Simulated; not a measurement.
SrBr₂ built on the fluorite prototype, relaxed with r2SCAN: space group Fm-3m (No. 225), cubic; conventional cell a = 7.405 Å, 33.84 Å³ an atom. Around Sr lie 8 Br at 3.21 Å; around Br lie 4 Sr at 3.21 Å. One-shot G0W0@PBE on a 4×4×4 mesh (contour deformation, no spin-orbit coupling), from a PBE gap of 4.193 eV over the mesh points (the G0W0 gap is indirect on the mesh); the number N of bands summed and the screening cutoff rise together. No spin polarisation and no zero-point or thermal motion; the cell was built from a prototype and may be hypothetical.

```tsv
N	cutoff (eV)	1000/N	G0W0 gap (eV)
176	80	5.682	5.954
393	140	2.545	6.164
```

Lay a straight line in 1000/N through these rows.
The slope is -0.0669 eV per unit of 1000/N and the intercept 6.334 eV.

Predict the gap at N = 713 (210 eV).
6.334 + (-0.0669) × 1.403 = 6.240 eV; the run gives 6.244 eV, +0.004 eV from the line.

With that run's result added, what limit do the last two rows suggest?
Their slope is (6.244 − 6.164)/(1.403 − 2.545) = -0.0701, which meets 1/N = 0 at 6.34 eV, against 6.334 eV from the first line. The two lines nearly agree; the k mesh isn't extrapolated.

The runs are scalar-relativistic, without spin-orbit coupling.

Timing: 3 timed runs behind this (inputs of 3 atoms) needed 15 s to 4.2 min of wall time each, on 2 threads of Intel Xeon 6975P-C (Granite Rapids). Launch command: `dft run input.yaml --threads 2 --pin off --max-ram 3686MiB --backend cpu --events-out ev --progress --plain --runs-dir out`. The hosts were shared with other jobs. The program was a development build.
